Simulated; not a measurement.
Theory: DFT PBE, scalar-relativistic, plane waves, PAW. All cells share a 420 eV cutoff and Γ-centred k meshes spaced at most about 0.3 Å⁻¹ (about 0.25 or finer for metals, 2π included). No spin polarisation.

Temperature and zero-point effects are left out.

Two relaxed structures of Ba2Be:

A.

```xyz
6
Lattice="-3.9993 3.9993 3.7812 3.9993 -3.9993 3.7812 3.9993 3.9993 -3.7812" Properties=species:S:1:pos:R:3 pbc="T T T"
Ba    1.5950    5.5944    0.0000
Ba    1.5950    2.4043    3.7812
Ba    2.4043    1.5950    0.0000
Ba    2.4043   -1.5950    3.7812
Be    0.0000    0.0000    1.8906
Be    0.0000    0.0000    5.6718
```

B.

```xyz
6
Lattice="5.3997 0.0000 0.0000 0.0000 5.3997 0.0000 0.0000 0.0000 8.2185" Properties=species:S:1:pos:R:3 pbc="T T T"
Ba    0.0000    0.0000    0.0000
Ba    2.6998    2.6998    0.0000
Ba    0.0000    2.6998    5.0615
Ba    2.6998    0.0000    3.1570
Be    0.0000    2.6998    1.8501
Be    2.6998    0.0000    6.3683
```

Problem. Which is lower in energy, and by how much?

Solution. A is lower, by 38 meV/atom. A has space group I4/mcm (No. 140), 40.3 Å³/atom and no gap on its mesh; B has space group P4/nmm (No. 129), 39.9 Å³/atom and no gap. Counting all near atoms (those within 1.25 times the shortest distance at each site; a plus sign parts nearer from farther groups; a slash parts the counts of unlike sites), A has Ba 4+6, Be 10 and B has Ba 1/4+4, Be 5. Even the lower one lies +0.42 eV/atom against the reference forms of the elements (uncorrected), so neither is stable at this level. Both come from invented guesses. Shaken at random and relaxed again, A came back. Shaken at random and relaxed again, B came back.

Cells without such a test can be saddle points.
